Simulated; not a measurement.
**Is this Al₂GaAs₃ stable against decomposition?**

All numbers below come from DFT PBE, scalar-relativistic, plane waves, PAW. Settings: cutoff 420 eV, Γ-centred meshes spaced at most about 0.3 Å⁻¹ (2π included), Gaussian smearing. No spin polarisation.

Energies over the elements count from the elements' standard structures at the same level, with no fitted energy shifts.

Temperature and zero-point effects are left out. The reference form of As is held partly by dispersion forces, which this level lacks.

The competitors are the elements and 4 reference phases of this chemical system (from databases or known types: Al3Ga, AlAs, AlGaAs2, GaAs), relaxed at the same level; other known phases may be missing.

The candidate was reached from: Al and Ga ordered on zinc blende sites.

```cif
data_structure
_symmetry_space_group_name_H-M 'P 1'
_symmetry_Int_Tables_number 1
_cell_length_a 4.0540
_cell_length_b 4.0540
_cell_length_c 9.9348
_cell_angle_alpha 90.000
_cell_angle_beta 90.000
_cell_angle_gamma 120.000
_cell_volume 141.40
loop_
_atom_site_label
_atom_site_type_symbol
_atom_site_fract_x
_atom_site_fract_y
_atom_site_fract_z
_atom_site_occupancy
Al1 Al 0.00000 0.00000 0.00036 1
Al2 Al 0.66667 0.33333 0.33339 1
Ga1 Ga 0.33333 0.66667 0.66625 1
As1 As 0.00000 0.00000 0.75082 1
As2 As 0.33333 0.66667 0.41582 1
As3 As 0.66667 0.33333 0.08336 1
```

The lowest competing mixture at this composition:

| phase | space group | source | share of atoms | ΔE_f (eV/atom) |
| --- | --- | --- | --- | --- |
| AlAs | F-43m (No. 216) | COD | 0.6667 | -0.487 |
| GaAs | F-43m (No. 216) | COD | 0.3333 | -0.352 |

Q: What are the hull's energy here, the candidate's formation energy and its margin?

A: The hull lies at -0.442 eV/atom, the weighted sum of the last column. The candidate has -0.441 eV/atom, which is level with it within the noise. The candidate matches no cell in the subsets of the Crystallography Open Database and the Materials Project at hand.
